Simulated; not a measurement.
All numbers below come from DFT PBE, scalar-relativistic, plane waves, PAW. Settings: cutoff 420 eV, Γ-centred meshes spaced at most about 0.3 Å⁻¹ (2π included), Gaussian smearing. No spin polarisation in the final relaxations.

All energies are static (0 K, no zero-point motion).

Two relaxed structures of Ce₃HfO₈:

A.

```
Ce Hf O
1.0
     3.79184    0.00000    0.00000
     0.00000    3.79184    0.00000
     0.00000    0.00000   10.78680
Ce Hf O
3 1 8
Cartesian
  0.0000 0.0000 8.1545
  1.8959 1.8959 5.3934
  0.0000 0.0000 2.6323
  1.8959 1.8959 0.0000
  1.8959 0.0000 6.7757
  0.0000 1.8959 4.0111
  1.8959 0.0000 1.2412
  0.0000 1.8959 9.5456
  1.8959 0.0000 4.0111
  0.0000 1.8959 1.2412
  1.8959 0.0000 9.5456
  0.0000 1.8959 6.7757
```

B.

```
Ce Hf O
1.0
     1.90593    1.10039   12.34484
    -1.90593    1.10039   12.34484
     0.00000   -2.20078   12.34484
Ce Hf O
3 1 8
Direct
  0.75333 0.75333 0.75333
  0.00000 0.00000 0.00000
  0.24667 0.24667 0.24667
  0.50000 0.50000 0.50000
  0.06502 0.06502 0.06502
  0.31165 0.31165 0.31165
  0.55771 0.55771 0.55771
  0.81639 0.81639 0.81639
  0.68835 0.68835 0.68835
  0.93498 0.93498 0.93498
  0.18361 0.18361 0.18361
  0.44229 0.44229 0.44229
```

Task: Which arrangement of the elements on these sites is preferred, and by what margin?

Result: B is lower, by 14 meV/atom. The two share one framework of sites and differ in which element sits where. A has Ce and Hf ordered on fluorite sites, space group P4/mmm (No. 123), 12.9 Å³/atom and a gap of 1.81 eV on its mesh; B has Ce and Hf ordered on fluorite sites, space group R-3m (No. 166), 12.9 Å³/atom and a gap of 1.59 eV. Counting O atoms around Ce and Hf (those within 1.25 times the shortest such distance or 1.15 times the sum of covalent radii), A and B both have Ce 8, Hf 8. In A, Ce on a site of symmetry 4mm is surrounded by 8 O at 2.34–2.35 Å and 4 Hf at 3.76 Å; Hf is surrounded by 8 O at 2.27 Å and 8 Ce at 3.76 Å; around O on its first site lie 4 Ce at 2.34–2.35 Å and 6 O at 2.68–2.77 Å; 2 more sites not described. In B, Ce on a site of symmetry 3m is surrounded by 8 O at 2.34–2.41 Å and 3 Hf at 3.69 Å; around Hf lie 2 O at 2.14 Å, 6 O at 2.29 Å and 6 Ce at 3.69 Å; O on its first site has 4 Ce at 2.34–2.41 Å and 6 O at 2.72–2.74 Å; 4 more sites not described. Both come from invented guesses.

Spin–orbit coupling, which can matter for Hf, is left out. Kohn–Sham gaps at this level usually fall short of measured ones. The 4f shell of Ce is treated without a Hubbard U, which places its levels poorly. Cells relaxed within their symmetry can be saddle points.

Cost: of two of the runs behind this (PBE cell relaxation; inputs of 12 atoms), the shorter took 2.7 min of wall time and the longer 13 min, on one thread of Intel Xeon at 2.5 GHz (Skylake/Cascade Lake). Launch command: `dft run input.yaml --threads 1 --pin off --max-ram 2560MiB --backend cpu --events-out ev --progress --plain --runs-dir out`. The hosts were shared, so the times are rough. The program was a development build.
